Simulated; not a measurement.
# LaSi2 (ThSi2 type): from the first guess to the electronic structure, part 2 of 2

Task: find the zero-pressure cell of LaSi2 (ThSi2 type) and describe its electrons.

DFT r²SCAN, scalar-relativistic, plane waves, PAW (the target; the first runs use scalar-relativistic PBE). The steps go on from the part before.

## Step 7: Bands and density of states at the final cell

The input, input.yaml:

```yaml
crystal:
  lattice:
    - [-2.1838118767, 2.1838118767, 6.8672720221]
    - [2.1838118767, -2.1838118767, 6.8672720221]
    - [2.1838118767, 2.1838118767, -6.8672720221]
  atoms:
    - { symbol: La, position: [0.0, 0.0, 0.0] }
    - { symbol: La, position: [0.75, 0.25, 0.5] }
    - { symbol: Si, position: [0.4149257673, 0.4149257673, 0.0] }
    - { symbol: Si, position: [0.1649257673, 0.6649257673, 0.5] }
    - { symbol: Si, position: [0.3350742327, 0.8350742327, 0.5] }
    - { symbol: Si, position: [0.5850742327, 0.5850742327, 0.0] }
basis:
  ecutwfc: 500
  ecutrho_ratio: 4
kpoints:
  mp_grid: { grid: [10, 10, 10] }
  band_path:
    path:
      - [[0.0, 0.0, 0.0], [0.0, 0.0, 0.5], [0.25, 0.25, 0.25], [0.0, 0.5, 0.0], [0.0, 0.0, 0.0], [0.5, 0.5, -0.5], [0.27528145, 0.72471855, -0.27528145]]
      - [[-0.27528145, 0.27528145, 0.27528145], [0.0, 0.0, 0.0]]
      - [[0.0, 0.0, 0.5], [-0.0505629, 0.0505629, 0.5]]
      - [[0.5, 0.5, -0.0505629], [0.5, 0.5, -0.5]]
    npoints: 14
hamiltonian:
  xc: r2scan
scf:
  occupations: { method: gaussian, width: 0.05 }
  n_extra_bands: 21
output:
  forces: true
  stress: true
  eigenvalues: true
  populations: true
  hubbard: { sites: [{ species: La, l: f }] }
  dos: { projected: true, de: 0.02, nscf_kmesh: { grid: [15, 15, 15] } }
  bader: true
  write_density: true
  write_potential: true
  elf: true
  volumetric_format: npy
```

The run is started by

```bash
$ dft run input.yaml --threads 4 --pin off --max-ram 8192MiB --backend cpu --events-out ev --progress --plain --runs-dir out
```

Log:

```text
Warning: RAYON_NUM_THREADS=4 ignored (pool sized by the plan → 4); use --threads N
basis.fft_grid_basis auto: the FFT boxes are laid along the combinations [[1, -1, 0], [0, 1, 0], [1, 0, 1]] of the cell's own vectors, 6.177, 7.530 and 4.368 Å long. The dense box has 48×60×32 points. Along the cell's own vectors, as sized, it would have 60×60×60, 2.34 times as many. Of the 16 symmetry operations that the crystal satisfies within crystal.symmetry.tolerance (time reversal apart; of a slab, those that keep its plane) the dense box along the cell's own vectors carries 16, and the one as laid loses 14 of those. basis.fft_grid_basis: typed keeps the cell's own vectors: state it where this run's energies or levels are differenced outside the engine with another run's, or held beside a run that keeps those vectors. Those combinations have planes normal to reciprocal vector 3, as the cell's own vectors have. Each planar average written beside output.write_density, output.write_potential has a row for each plane of the box: 32. The volumetric files lie along those combinations, not along the cell's own vectors: a cube or XSF file states them, and fields.json those of NumPy files.
La: projections on atomic orbitals take those of the free atom [Kr 4d10] 4f0 5s2 5p6 5d1 6s2, of charge +0.00 (hamiltonian.pseudopotentials.projection_atoms); the dataset's partial waves leave at most 1.9e-5 of an orbital's norm unspanned inside its sphere
scf.n_extra_bands = 21 over 19 filled bands (N_el = 38.0): the run solves 40 bands
Engine: dft, x86_64-unknown-linux-gnu
Pseudopotentials: kind: paw
Pseudopotential: La, paw, valence charge 11, recommended cutoff 500 eV (meta_gga), La.paw
Pseudopotential: Si, paw, valence charge 4, recommended cutoff 500 eV (meta_gga), Si.paw
Functional definition: r2SCAN
  parameter k0 = 0.174
  parameter k1 = 0.065
  parameter a1 = 4.9479
  exchange = r2scan_x(k0 = k0, k1 = k1, a1 = a1)
  correlation = r2scan_c
Crystal: 6 atoms, lattice volume = 131.001 Å³
Basis set: ecut = 500 eV, 3289 PW (Γ), FFT grids on a1−a2, a2, a1+a3, exchange–correlation on 192×240×128 points (64 copies of the dense FFT grid, shifted against one another)
Bands: 40, of which v1, the nominal top of the filled ones, is band 19 counted from 1 (18 counted from 0)
Symmetry: 16 space group operations
Space group: I41/amd (ITA 141), of the structure as read, at distance tolerance 5.1e-5 Å
k-points: 102 of 1000
Non-local potential: La, projectors of the file, l = 0: 3, l = 1: 2, l = 2: 2, l = 3: 3
Non-local potential: Si, projectors of the file, l = 0: 2, l = 1: 2, l = 2: 2
PAW form: soft (Blöchl's): semilocal exchange-correlation on the pseudo side does not see the compensation charge
PAW frozen core: La, regenerated for the run's functional (the file was generated under x = pbe(κ = 0.804, μ = 0.2195149727645171), c = pbe(β = 0.06672455060314922))
PAW frozen core: Si, regenerated for the run's functional (the file was generated under x = pbe(κ = 0.804, μ = 0.2195149727645171), c = pbe(β = 0.06672455060314922))
PAW one-centre angular grid: La, 974 points (default); XC on 160 Gauss nodes
PAW one-centre angular grid: Si, 302 points (default); XC on 160 Gauss nodes
Initial density: superposition of atomic densities (neutral atoms: chi_scale 0, normalization atom), corrected by the library's trained network
Initial wavefunctions: pseudopotential atomic-orbital guess
Functional: x = r2scan, c = r2scan; τ floored in thin density (d = 2e-4 eV/Å³)
SCF iter   1: F=—  HF=-15089.703071 eV  |F-HF|=—  |Δ(HF+E_count)|=         —  Δρ=7.09e-3  dr2=7.42e-2  dr2_τ=2.77e-2  ethr=1.77e-3  ⟨swp⟩=6.1  Hψ=19052  notcnv=0  defer=291
preconditioner: auto → Kerker (q_TF=auto, 2.220 Å⁻¹)  [metal: Δε(μ)=0.003 eV  Ē_g=11.853 eV  σ=0.050 eV  W_gap=0.03  n_scr=24 (ndim 8)  ℏωp=18.9 eV  f_vac=0.000  D(μ)=2.70/eV (n_scr^D=12)]
SCF iter   2: F=—  HF=-15089.854120 eV  |F-HF|=—  |Δ(HF+E_count)|=   1.51e-1  Δρ=4.15e-3  dr2=2.96e-2  dr2_τ=5.74e-4  ethr=1.95e-4  ⟨swp⟩=2.9  Hψ=7437  notcnv=0  defer=1596
SCF iter   3: F=—  HF=-15089.851764 eV  |F-HF|=—  |Δ(HF+E_count)|=   2.36e-3  Δρ=6.89e-4  dr2=5.10e-4  dr2_τ=8.36e-5  ethr=7.79e-5  ⟨swp⟩=3.1  Hψ=5139  notcnv=0  defer=1596
SCF iter   4: F=—  HF=-15089.852074 eV  |F-HF|=—  |Δ(HF+E_count)|=   3.10e-4  Δρ=3.47e-4  dr2=1.92e-4  dr2_τ=2.57e-6  ethr=1.34e-6  ⟨swp⟩=2.0  Hψ=4967  notcnv=0  defer=1596
SCF iter   5: F=—  HF=-15089.852138 eV  |F-HF|=—  |Δ(HF+E_count)|=   6.41e-5  Δρ=7.26e-5  dr2=1.00e-5  dr2_τ=5.35e-8  ethr=5.06e-7  ⟨swp⟩=3.0  Hψ=4318  notcnv=0  defer=1596
SCF iter   6: F=—  HF=-15089.852209 eV  |F-HF|=—  |Δ(HF+E_count)|=   7.16e-5  Δρ=1.71e-5  dr2=7.85e-7  dr2_τ=3.26e-9  ethr=2.63e-8  ⟨swp⟩=2.4  Hψ=5416  notcnv=0  defer=1596
SCF iter   7: F=-15089.852210 eV  HF=-15089.852210 eV  |F-HF|=6.69e-9  |Δ(HF+E_count)|=   1.42e-7  Δρ=2.55e-6  dr2=1.31e-8  dr2_τ=1.07e-10  ethr=2.63e-10  ⟨swp⟩=14.5  Hψ=31353  notcnv=0
SCF 1 converged in 7 iterations: F = -15089.852210 eV  dr2 = 1.31e-8
NSCF: frozen V_eff on 130 k-points
NSCF: frozen V_eff on 288 k-points
SCF converged after 7 iterations
Free energy (F): -15089.852210 eV
Harris-Foulkes:  -15089.852210 eV  (|F-HF|=6.69e-9)
Internal energy: -15089.848592 eV  (E = F + TS)
E sigma→0 (E₀):  -15089.850401 eV
Entropy (-TS):   -0.003618 eV (-0.603 meV/atom)
Fermi energy:    11.022973 eV
--- Per-component energies (eV) ---
  E_band       = -30.653770
  E_kinetic    = 548.770514
  E_local      = -670.542872  (includes V_loc(G=0)·N_el)
  E_nonlocal   = 287.432073
  E_hartree    = 219.260961
  E_xc         = -473.011706
  E_vxc        = -523.200431  (∫ρ·V_xc dr)
  E_paw        = -12953.278378  (= ΣΔE_a)
  E_vpaw       = -135.613245  (= ΣTr[D̂ρ^β])
  E_aug_tail   = 0.000018  (compensation charges beyond the density's cutoff)
  E_vtau       = 23.979954  (kinetic-family band-sum trace: ∫τ·v_τ [+ j·A + Jᵃ·Aᵃ] dr)
  E_ewald      = -2048.310495
  E_core_change = -0.168707  (= ΣΔE_core)
  E_smearing   = -0.003618  (= −TS)
  E_closure    = -0.000000  (closes the sum)
  Σ components = -15089.852210   (vs F -15089.852210, Δ=0.00e0)
--- Forces (eV/Å), atoms counted from 1 ---
  atom   1  La     0.00000000     0.00000000     0.00000000
  atom   2  La     0.00000000     0.00000000     0.00000000
  atom   3  Si    -0.00000000     0.00000000     0.00707226
  atom   4  Si    -0.00000000    -0.00000000     0.00707226
  atom   5  Si     0.00000000     0.00000000    -0.00707226
  atom   6  Si    -0.00000000    -0.00000000    -0.00707226
  max |Σ_I F_I| component: 7.81e-18 eV/Å
--- Stress (GPa, compression-positive) ---
        0.045346       0.000000       0.000000
        0.000000       0.045346      -0.000000
       -0.000000       0.000000      -0.091429
  P = ⅓ Tr σ = -0.0002 GPa (-0.002 kbar)
--- Band table (eV; the first three rows and the last of 102) ---
  k-point 0: bands = ["-22.8525", "-22.7933", "-6.6442", "-6.1450", "-6.1450", "-6.1250", "-6.1250", "-5.9588", "-0.9862", "1.8673", "2.3014", "7.0573", "7.0573", "8.0278", "8.2162", "8.3453", "8.3453", "9.8821", "10.3104", "11.2994", "11.8112", "12.2270", "12.2270", "12.2809", "12.4020", "12.4020", "13.0945", "13.2684", "13.5531", "13.6150", "13.6232", "13.6232", "13.7123", "13.7123", "13.7276", "13.9113", "13.9296", "13.9296", "14.0626", "14.2320"]
  k-point 1: bands = ["-22.8484", "-22.7923", "-6.6139", "-6.1825", "-6.1815", "-6.1719", "-6.1491", "-5.9538", "-0.7850", "1.8645", "2.3717", "6.4690", "6.4888", "7.8583", "8.2662", "8.4920", "8.8738", "10.3146", "10.4039", "11.1330", "11.4447", "11.5065", "11.9508", "12.5874", "12.5981", "12.7300", "12.9086", "13.5174", "13.5466", "13.5617", "13.6025", "13.6415", "13.6471", "13.6510", "13.7274", "13.7293", "13.8618", "13.8742", "14.1802", "14.4214"]
  k-point 2: bands = ["-22.8371", "-22.7900", "-6.5371", "-6.2976", "-6.2680", "-6.2330", "-6.2063", "-5.9562", "-0.3048", "1.9110", "2.3250", "5.7189", "5.8992", "7.1437", "8.0534", "8.7459", "9.7149", "10.2817", "10.6758", "10.8652", "11.0069", "11.1778", "12.2233", "12.9530", "13.0230", "13.0797", "13.1230", "13.4978", "13.5235", "13.5383", "13.5634", "13.5742", "13.6815", "13.7048", "13.7759", "13.7861", "13.8636", "14.0343", "14.5986", "14.9437"]
  k-point 101: bands = ["-22.8231", "-22.8231", "-6.3275", "-6.3275", "-6.2150", "-6.2150", "-6.0528", "-6.0528", "-0.0668", "-0.0668", "5.0972", "5.0972", "7.1179", "7.1179", "8.2676", "8.2676", "8.5287", "8.5287", "11.1201", "11.1201", "12.0648", "12.0648", "12.6955", "12.6955", "13.0782", "13.0782", "13.2143", "13.2143", "13.5813", "13.5813", "13.6304", "13.6304", "13.7168", "13.7168", "13.8640", "13.8640", "14.2730", "14.2730", "14.7811", "14.7811"]
--- Löwdin populations: 6 sites ---
  site symbol       q [e]
     0     La     10.7337
     1     La     10.7337
     2     Si      4.0698
     3     Si      4.0698
     4     Si      4.0698
     5     Si      4.0698
  spilling = 0.006669 (of n_electrons = 38.000000)
--- Bader charges: 6 sites ---
  site symbol  charge [e]  shift [e]
     0     La      1.4285     0.0000
     1     La      1.4285     0.0000
     2     Si     -0.7143     0.0000
     3     Si     -0.7143     0.0000
     4     Si     -0.7143     0.0000
     5     Si     -0.7143     0.0000
  estimated error of the sums over rays = 6.5e-4 e
--- Occupation matrices: 2 shells (Löwdin-built; ε = 2.00e-2, provisional) ---
  La0 f_4F: site group D2d (-42m)
  La0 f_4F -      Tr n = 0.1045  λ = 0.009 0.009 0.012 0.014 0.019 0.020 0.020  [7× z3 0.14 E(0.57)]
  La1 f_4F: site group D2d (-42m)
  La1 f_4F -      Tr n = 0.1045  λ = 0.009 0.009 0.012 0.014 0.019 0.020 0.020  [7× z3 0.14 E(0.57)]
  Tr n, λ and their labels are of the run-group-symmetrised matrices; stabiliser: 32 of 32 elements of G0×{1,Θ} (closed), max defect 6.3e-17 at τ = 4.2e-3
```

Run time: 97 s. Hardware: 4 threads of AMD EPYC 7R43 (Zen 3), shared host; peak memory 1.6 GiB.

Result: volume 21.834 Å³/atom, pressure 0.00 GPa, metallic.

Band energies at the corners of the path (eV from the Fermi level), the three nearest on each side:

```csv
point,filled,empty
Γ,-2.68 -1.14 -0.71,0.28 0.79 1.20
X,-3.04 -2.14 -2.14,0.88 0.88 1.92
P,-3.04 -2.11 -2.11,0.71 0.71 2.09
N,-1.26 -1.14 -0.75,0.64 1.31 1.93
M,-2.75 -2.49 -2.49,0.10 0.10 1.04
S,-2.22 -1.68 -1.13,0.27 0.99 1.41
S0,-2.22 -1.68 -1.13,0.27 0.99 1.41
R,-3.02 -2.18 -2.18,0.84 0.84 1.92
G,-3.02 -2.18 -2.18,0.84 0.84 1.92
```

Bands that cross the Fermi level on the path (counted from 0), with the number of crossings: 18: 6, 19: 12, 20: 2.

States per cell in windows of 1 eV (zero at the Fermi level), total and by projection:

```csv
from,to,total,La 4f,Si 3p,La 5d
-7,-6,1.10,0.01,0.57,0.08
-6,-5,0.72,0.01,0.41,0.07
-5,-4,3.29,0.03,2.61,0.37
-4,-3,2.17,0.02,1.52,0.35
-3,-2,4.11,0.05,2.54,1.19
-2,-1,2.37,0.08,1.06,1.00
-1,0,2.02,0.17,0.71,0.75
0,1,3.28,0.58,0.89,1.17
1,2,5.99,2.65,0.87,1.64
2,3,23.15,20.20,0.52,1.67
```

Below -7 eV the file holds 3.6 more states, down to its end at -10 eV.

The maps below are laid out on this run's own conventional cell (a, b, c = 4.368, 4.368, 13.735 Å).

Density in a lattice plane of the grid's cell (edges 4.37 and 13.73 Å, at 0.000 of the third edge), which holds La and Si.

Ten even steps from ' ' (0.06 e/Å³) to '@' (1.64 e/Å³):
```
@@**..      ..**
                
                
    ..**@@**..  
    --@@%%@@--  
    ..**@@**..  
....          ..
  ....      ....
..::..      ..::
::..          ..
......      ....
  ..::......::..
....::..  ..::..
    ..........  
      ..::..    
    ..::..::..  
    ....  ....  
      ......    
@@**..      ..**
%%@@--      --@@
```
Columns run along the first of these edges and rows up along the second, over one cell in 8 and 20 even steps from the bottom left corner. Atoms in the plane (fractional): La at (0.00, 0.00), La at (0.50, 0.75), Si at (0.00, 0.41), Si at (0.50, 0.16), Si at (0.50, 0.34), Si at (0.00, 0.59).

ELF in the same plane.

Ten even steps from ' ' (0.00) to '@' (0.85):
```
@@@@==..::..==@@
::..  ..::..  ..
::..  ..::..  ..
::..==@@@@@@==..
..  ####  ####  
==::--@@@@@@--::
##%%++::::::++%%
==**@@**::**@@**
==##@@**::**@@##
@@@@**::..::**@@
==++++======++++
==++%%%%%%%%%%++
##%%%%++++++%%%%
====++++--++++==
..::**@@@@@@**::
::**@@##--##@@**
::**@@**++**@@**
::..++%%%%%%++..
@@@@--::==::--@@
  ####  ..  ####
```
Columns run along the first of these edges and rows up along the second, over one cell in 8 and 20 even steps from the bottom left corner. Atoms in the plane (fractional): La at (0.00, 0.00), La at (0.50, 0.75), Si at (0.00, 0.41), Si at (0.50, 0.16), Si at (0.50, 0.34), Si at (0.00, 0.59).

Both are smooth fields of the valence electrons: close to the nuclei they are not physical.

The highest ELF values outside the cores: 0.86 beside Si, off the lines to its neighbours, 1.0 Å from Si; 0.85 on the Si–Si line, 1.2 Å from Si.

## Step 8: Outcome

This closing draws on all 2 parts. Changes of volume or cell count from the first structure of part 1.

| quantity | value |
| --- | --- |
| space group | I4_1/amd (No. 141) |
| conventional cell | a = 4.368 Å, b = 4.368 Å, c = 13.735 Å, α = 90.00°, β = 90.00°, γ = 90.00° |
| volume | 21.834 Å³/atom |
| pressure | 0.00 GPa |
| gap | none (metal) |
| states at the Fermi level | 2.7 per eV per cell |
| Bader charges | La +1.43; Si -0.71 e |
| highest ELF outside the cores | 0.86, about 1.0 Å from Si |

What this shows: From the first run shown, the volume went from 21.21 to 21.83 Å³/atom (+2.9 %) in 4 runs, where the pressure is zero within 0.01 GPa. It comes out metallic; the largest share of the states at the Fermi level is La 5d (38 % of the projected weight, then Si 3p with 33 %). La gives up the most charge, +1.43 e by Bader's partition. Measured lattice constant a of LaSi2: 4.322 Å (a printed reference work, data compilation, original work of 1971). This calculation gives 4.368 Å (+1.1 %). The calculation is for 0 K without zero-point motion. Measured lattice constant c of LaSi2: 13.86 Å (a printed reference work, data compilation, original work of 1971). This calculation gives 13.735 Å (-0.9 %).
